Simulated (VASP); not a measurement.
# Ag (an interface model) in VASP: notebook

The runs below take Ag (an interface model) through single point, with PBE.

All numbers are computed with VASP 6.6.1; they aren't measurements. Logs are shortened: lines on timing, memory, paths and dates and some standing lists are left out, and cuts for length are marked.

## Step 1: The structure

The cell holds a interface, 12 atoms: a = 2.931 Å, b = 2.931 Å, c = 28.716 Å, α = 90.00°, β = 90.00°, γ = 120.00°.

The cell was built by a generator and needn't be a form met in nature.

## Step 2: Single point, PBE

The input, INCAR:

```
SYSTEM = Ag
PREC = Accurate ; ENCUT = 520
EDIFF = 1E-7 ; ISMEAR = 1
SIGMA = 0.1 ; LREAL = .False.
LASPH = .True. ; NELM = 60
ALGO = Fast ; ISIF = 2
LWAVE = .False. ; LCHARG = .False.
GGA = PE ; NBANDS = 78
KPAR = 4
```

The input, KPOINTS:

```
Automatic mesh
0
Gamma
  18 18 3
  0 0 0
```

The input, POSCAR:

```
Ag
1.0
    2.9307737300      0.0000000000      0.0000000000
   -1.4653869200      2.5381245400      0.0000000000
    0.0000000000      0.0000000000     28.7155989000
Ag
12
Direct
    0.0000000000      0.0000000000      0.0000000000
    0.3333330000      0.6666670000      0.0833333400
    0.6666670000      0.3333330000      0.1666666700
    0.0000000000      0.0000000000      0.2500000100
    0.3333330000      0.6666670000      0.3333333500
    0.6666670000      0.3333330000      0.4166666800
    0.0000000000      0.0000000000      0.5000000500
    0.6666670000      0.3333330000      0.5833333900
    0.3333330000      0.6666670000      0.6666667300
    0.0000000000      0.0000000000      0.7500000600
    0.6666670000      0.3333330000      0.8333334000
    0.3333330000      0.6666670000      0.9166667300
```

Potentials or basis: VASP PAW PBE potentials, release 64 (Ag).

Command:

```console
cat potpaw_PBE.64/Ag/POTCAR > POTCAR
mpirun -np 4 vasp_std > vasp.out
```

OUTCAR:

```text
SYSTEM = Ag
   PREC = Accurate
   ENCUT = 520
   EDIFF = 1E-7
   ISMEAR = 1
   LREAL = .False.
   LASPH = .True.
   NELM = 60
   ISIF = 2
   GGA = PE

 ion  position               nearest neighbor table
   1  0.000  0.000  0.000-  12 2.93  12 2.93  12 2.93   2 2.93   2 2.93   2 2.93
   2  0.333  0.667  0.083-   3 2.93   3 2.93   1 2.93   1 2.93   1 2.93   3 2.93
   3  0.667  0.333  0.167-   2 2.93   2 2.93   4 2.93   4 2.93   4 2.93   2 2.93
   4  0.000  0.000  0.250-   5 2.93   3 2.93   5 2.93   3 2.93   5 2.93   3 2.93
   5  0.333  0.667  0.333-   6 2.93   6 2.93   4 2.93   4 2.93   4 2.93   6 2.93
   6  0.667  0.333  0.417-   5 2.93   5 2.93   7 2.93   7 2.93   7 2.93   5 2.93
   7  0.000  0.000  0.500-   8 2.93   6 2.93   8 2.93   8 2.93   6 2.93   6 2.93
   8  0.667  0.333  0.583-   9 2.93   7 2.93   9 2.93   7 2.93   7 2.93   9 2.93
   9  0.333  0.667  0.667-  10 2.93   8 2.93   8 2.93  10 2.93  10 2.93   8 2.93
  10  0.000  0.000  0.750-   9 2.93  11 2.93   9 2.93   9 2.93  11 2.93  11 2.93
  11  0.667  0.333  0.833-  12 2.93  12 2.93  10 2.93  10 2.93  10 2.93  12 2.93
  12  0.333  0.667  0.917-   1 2.93  11 2.93  11 2.93   1 2.93   1 2.93  11 2.93

  LATTYP: Found a hexagonal cell.
 ALAT       =     2.9307737300
 C/A-ratio  =     9.7979583364

  Lattice vectors:

 A1 = (   2.9307737300,   0.0000000000,   0.0000000000)
 A2 = (  -1.4653869200,   2.5381245400,   0.0000000000)
 A3 = (   0.0000000000,   0.0000000000,  28.7155989000)

Analysis of symmetry for initial positions (statically):
=====================================================================
 Subroutine PRICEL returns:
 Original cell was already a primitive cell.

 Routine SETGRP: Setting up the symmetry group for a
 hexagonal supercell.

 Subroutine GETGRP returns: Found 24 space group operations
 (whereof 12 operations were pure point group operations)
 out of a pool of 24 trial point group operations.

The static configuration has the point symmetry D_3h.
 The point group associated with its full space group is D_6h.

Analysis of symmetry for dynamics (positions and initial velocities):
=====================================================================
 Subroutine PRICEL returns:
 Original cell was already a primitive cell.

 Routine SETGRP: Setting up the symmetry group for a
 hexagonal supercell.

 Subroutine GETGRP returns: Found 24 space group operations
 (whereof 12 operations were pure point group operations)
 out of a pool of 24 trial point group operations.

The dynamic configuration has the point symmetry D_3h.
 The point group associated with its full space group is D_6h.

 Subroutine INISYM returns: Found 24 space group operations
 (whereof 12 operations are pure point group operations),
 and found     1 'primitive' translations

----------------------------------------------------------------------------------------

                                     Primitive cell

  volume of cell :     213.6058

  direct lattice vectors                    reciprocal lattice vectors
     2.930773730  0.000000000  0.000000000     0.341206825  0.196995857  0.000000000
    -1.465386920  2.538124540  0.000000000     0.000000000  0.393991699  0.000000000
     0.000000000  0.000000000 28.715598900     0.000000000  0.000000000  0.034824278

  length of vectors
     2.930773730  2.930773790 28.715598900     0.393991707  0.393991699  0.034824278

  position of ions in fractional coordinates (direct lattice)
     0.000000000  0.000000000  0.000000000
     0.333333000  0.666667000  0.083333340
     0.666667000  0.333333000  0.166666670
     0.000000000  0.000000000  0.250000010
     0.333333000  0.666667000  0.333333350
     0.666667000  0.333333000  0.416666680
     0.000000000  0.000000000  0.500000050
     0.666667000  0.333333000  0.583333390
     0.333333000  0.666667000  0.666666730
     0.000000000  0.000000000  0.750000060
     0.666667000  0.333333000  0.833333400
     0.333333000  0.666667000  0.916666730

  ion indices of the primitive-cell ions
   primitive index   ion index
                 1           1
                 2           2
                 3           3
                 4           4
                 5           5
                 6           6
                 7           7
                 8           8
                 9           9
                10          10
                11          11
                12          12

----------------------------------------------------------------------------------------

 KPOINTS: Automatic mesh

Automatic generation of k-mesh.
 Grid dimensions read from file:
 generate k-points for:   18   18    3

 Generating k-lattice:

  Cartesian coordinates                     Fractional coordinates (reciprocal lattice)
     0.018955935  0.010944214  0.000000000     0.055555556  0.000000000  0.000000000
     0.000000000  0.021888428  0.000000000     0.000000000  0.055555556  0.000000000
     0.000000000  0.000000000  0.011608093     0.000000000  0.000000000  0.333333333

  Length of vectors
     0.021888428  0.021888428  0.011608093

  Shift w.r.t. Gamma in fractional coordinates (k-lattice)
     0.000000000  0.000000000  0.000000000

 Subroutine IBZKPT returns following result:
 ===========================================

 Found     74 irreducible k-points:

 Following reciprocal coordinates:
            Coordinates               Weight
  0.000000  0.000000  0.000000      1.000000
  0.055556  0.000000  0.000000      6.000000
  0.111111  0.000000  0.000000      6.000000
  0.166667  0.000000  0.000000      6.000000
  0.222222  0.000000  0.000000      6.000000
  0.277778  0.000000  0.000000      6.000000
[... 16 lines left out ...]
  0.333333  0.111111  0.000000     12.000000
  0.388889  0.111111  0.000000     12.000000
 [... further k-points ...]
   k-points           NKPTS =     74   k-points in BZ     NKDIM =     74   number of bands    NBANDS=     78
   number of dos      NEDOS =    301   number of ions     NIONS =     12
   total plane-waves  NPLWV = 124416
   dimension x,y,z NGX =    24 NGY =   24 NGZ =  216
   dimension x,y,z NGXF=    48 NGYF=   48 NGZF=  432
   ions per type =              12
   NGX,Y,Z   is equivalent  to a cutoff of  13.61, 13.61, 12.51 a.u.
   NGXF,Y,Z  is equivalent  to a cutoff of  27.23, 27.23, 25.01 a.u.
 SYSTEM =  Ag
   PREC   = accura    normal or accurate (medium, high low for compatibility)
   ISTART =      0    job   : 0-new  1-cont  2-samecut
   ICHARG =      2    charge: 1-file 2-atom 10-const
   ISPIN  =      1    spin polarized calculation?
   LNONCOLLINEAR =      F non collinear calculations
   LSORBIT =      F    spin-orbit coupling
   LASPH  =      T    aspherical Exc in radial PAW
   ENCUT  =  520.0 eV  38.22 Ry    6.18 a.u.   5.45  5.45 53.39*2*pi/ulx,y,z
   NELM   =     60;   NELMIN=  2; NELMDL= -5     # of ELM steps
   EDIFF  = 0.1E-06   stopping-criterion for ELM
   LREAL  =      F    real-space projection
   EDIFFG = 0.1E-05   stopping-criterion for IOM
   NSW    =      0    number of steps for IOM
   IBRION =     -1    ionic relax: 0-MD 1-quasi-New 2-CG
   NFREE  =      0    steps in history (QN), initial steepest desc. (CG)
   ISIF   =      2    stress and relaxation
   ISYM   =      2    0-nonsym 1-usesym 2-fastsym
   POTIM  = 0.5000    time-step for ionic-motion
   TEBEG  =    0.0;   TEEND  =   0.0 temperature during run
   PSTRESS=    0.0 pullay stress
   NELECT =     132.0000    total number of electrons
   NUPDOWN=      -1.0000    fix difference up-down
   EMIN   =  10.00;   EMAX   =-10.00  energy-range for DOS
   EFERMI =   0.00;   METHOD = LEGACY
   ISMEAR =     1;   SIGMA  =   0.10  broadening in eV -4-tet -1-fermi 0-gaus
   EFERMI_NEDOS =   21; number of points for ismear=-14 and -15
   IALGO  =     68    algorithm
   IMIX   =      4    mixing-type and parameters
     AMIX     =   0.40;   BMIX     =  1.00
     AMIX_MAG =   1.60;   BMIX_MAG =  1.00
  volume/ion in A,a.u.               =      17.80       120.12
  Fermi-wavevector in a.u.,A,eV,Ry     =   1.394425  2.635081 26.455449  1.944421
  Thomas-Fermi vector in A             =   2.517975
   LORBIT       =      0    0 simple, 1 ext, 2 COOP (PROOUT), +10 PAW based schemes
   GGA     = PE    functional components
   LHFCALC =     F    Hartree Fock is set to
   AEXX    =    0.0000 exact exchange contribution
   IVDW    =     0    specifies the selected vdW correction
   LEPSILON=     F    determine dielectric tensor
   LRPA    =     F    only Hartree local field effects (RPA)
 non-spin polarized calculation
 RMM-DIIS sequential band-by-band and
 Methfessel and Paxton  Order N= 1 SIGMA  =   0.10
  energy-cutoff  :      520.00
  volume of cell :      213.61
 maximum number of plane-waves:      5879
 NGX is ok and might be reduce to    24
   NGX = 11   NGY = 11   NGZ =107

 number of electron     132.0000033 magnetization

 Free energy of the ion-electron system (eV)
  ---------------------------------------------------
  ext. energy  EPLUGINS =         0.00000000
  ---------------------------------------------------
  free energy    TOTEN  =       -32.61809066 eV

  energy without entropy =      -32.61650671  energy(sigma->0) =      -32.61756268

 E-fermi :   7.8334     XC(G=0): -11.9543

 val. band max:        7.8135977216   @ k =   0.2778   0.0556   0.0000
 cond. band min:       7.8378711789   @ k =   0.5000  -0.0000   0.0000
 fundamental gap:      0.0242734573
 Fermi energy:         7.8334313597

 k-point     1 :       0.0000    0.0000    0.0000
  band No.  band energies     occupation
      1       0.3893      2.00000
      2       0.5963      2.00000
      3       0.5984      2.00000
      4       1.1564      2.00000
      5       1.1592      2.00000
      6       1.7125      2.00000
[... 70 lines left out ...]
     77      15.5436      0.00000
     78      18.6685      0.00000
[... 1861 lines left out ...]
     77      13.2577      0.00000
     78      13.3083      0.00000

 [... further k-points ...]

------------------------ aborting loop because EDIFF is reached ----------------------------------------

  FORCE on cell =-STRESS in cart. coord.  units (eV):
  Direction    XX          YY          ZZ          XY          YZ          ZX
  --------------------------------------------------------------------------------------
  -------------------------------------------------------------------------------------
  Total        0.1847752      0.1847752      0.1288198     -0.0000000      0.0000000      0.0000000
  in kB        1.3859299      1.3859299      0.9662292     -0.0000000      0.0000000      0.0000000
  external PRESSURE =       1.2460297 kB  Pullay stress =       0.0000000 kB

 VOLUME and BASIS-vectors are now :
 -----------------------------------------------------------------------------
  energy-cutoff  :      520.00
  volume of cell :      213.61
      direct lattice vectors                 reciprocal lattice vectors
     2.930773730  0.000000000  0.000000000     0.341206825  0.196995857  0.000000000
    -1.465386920  2.538124540  0.000000000     0.000000000  0.393991699  0.000000000
     0.000000000  0.000000000 28.715598900     0.000000000  0.000000000  0.034824278

 POSITION                                       TOTAL-FORCE (eV/Angst)
 -----------------------------------------------------------------------------------
      0.00000      0.00000      0.00000         0.000000     -0.000000      0.000000
     -0.00000      1.69208      2.39297         0.000000     -0.000000      0.014569
      1.46539      0.84604      4.78593        -0.000000     -0.000000      0.002796
      0.00000      0.00000      7.17890         0.000000      0.000000      0.000000
     -0.00000      1.69208      9.57187        -0.000000     -0.000000     -0.002796
      1.46539      0.84604     11.96483        -0.000000      0.000000     -0.014569
      0.00000      0.00000     14.35780         0.000000      0.000000      0.000000
      1.46539      0.84604     16.75077         0.000000     -0.000000      0.014569
     -0.00000      1.69208     19.14373        -0.000000     -0.000000      0.002796
      0.00000      0.00000     21.53670         0.000000     -0.000000      0.000000
      1.46539      0.84604     23.92967         0.000000     -0.000000     -0.002796
     -0.00000      1.69208     26.32263        -0.000000      0.000000     -0.014569
 -----------------------------------------------------------------------------------
    total drift:                               -0.000000     -0.000000     -0.003244

  FREE ENERGIE OF THE ION-ELECTRON SYSTEM (eV)
  ---------------------------------------------------
  free  energy   TOTEN  =       -32.6180906631 eV

  energy  without entropy=      -32.6165067112  energy(sigma->0) =      -32.61756268
```

It took 4.4 min on 4 MPI ranks of AMD EPYC 9R45 (Zen 5), shared host; peak memory 0.88 GiB.

What came out:

* Free energy: -32.6181 eV
* Pressure: 0.1 GPa
* Largest force: 0.015 eV/Å
* Band gap on the k mesh: none (metal or under the smearing width)

Forces on the atoms (eV/Å):
```
Ag   0.000  0.000  0.000
Ag   0.000  0.000  0.015
Ag   0.000  0.000  0.003
Ag   0.000  0.000  0.000
Ag   0.000  0.000 -0.003
Ag   0.000  0.000 -0.015
Ag   0.000  0.000  0.000
Ag   0.000  0.000  0.015
Ag   0.000  0.000  0.003
Ag   0.000  0.000  0.000
Ag   0.000  0.000 -0.003
Ag   0.000  0.000 -0.015
```

Levels at points of the mesh, in eV from the Fermi level:
```
           k point  band 63  band 64  band 65  band 66  band 67  band 68  band 69  band 70  band 71  band 72
(0.00, 0.00, 0.00)    -3.17    -3.07    -3.07    -3.03    -3.03    -2.96    -2.96    -1.45    -1.45    -0.27
(0.50, 0.00, 0.00)     0.13     0.51     0.60     0.94     0.98     1.26     1.26     1.47     1.53     1.61
```

## Step 3: Single point, PBE

The input, INCAR:

```
SYSTEM = Ag
  PREC = Accurate
  ENCUT = 520
  EDIFF = 1E-6
  ISMEAR = 1
  SIGMA = 0.1
  LREAL = .FALSE.
  LASPH = .TRUE.
  NELM = 80
  ALGO = Normal
  ISIF = 2
  LWAVE = .FALSE.
  LCHARG = .FALSE.
  GGA = PE
  KPAR = 4
```

The input, KPOINTS:

```
Automatic mesh
0
G
  18 18 3
  0 0 0
```

POSCAR is that of step 2.

Potentials or basis: VASP PAW PBE potentials, release 64 (Ag).

Command:

```console
cat potpaw_PBE.64/Ag/POTCAR > POTCAR
mpirun -np 4 vasp_std > vasp.out
```

It took 7.5 min on 4 MPI ranks of Intel Xeon Platinum 8259CL at 2.50GHz (Skylake/Cascade Lake), shared host; peak memory 0.9 GiB.

It converged, with:

* Free energy: -32.6181 eV
* Pressure: 0.1 GPa
* Largest force: 0.014 eV/Å
* Band gap on the k mesh: none (metal or under the smearing width)

Forces on the atoms (eV/Å):
```
Ag   0.000  0.000  0.000
Ag   0.000  0.000  0.014
Ag   0.000  0.000  0.002
Ag   0.000  0.000  0.000
Ag   0.000  0.000 -0.002
Ag   0.000  0.000 -0.014
Ag   0.000  0.000  0.000
Ag   0.000  0.000  0.014
Ag   0.000  0.000  0.002
Ag   0.000  0.000  0.000
Ag   0.000  0.000 -0.002
Ag   0.000  0.000 -0.014
```

Levels at points of the mesh, in eV from the Fermi level:
| k point | band 65 | band 66 | band 67 | band 68 | band 69 | band 70 |
| --- | --- | --- | --- | --- | --- | --- |
| (0.00, 0.00, 0.00) | -3.07 | -3.03 | -3.03 | -2.96 | -2.96 | -1.45 |
| (0.50, 0.00, 0.00) | 0.60 | 0.94 | 0.98 | 1.26 | 1.26 | 1.47 |
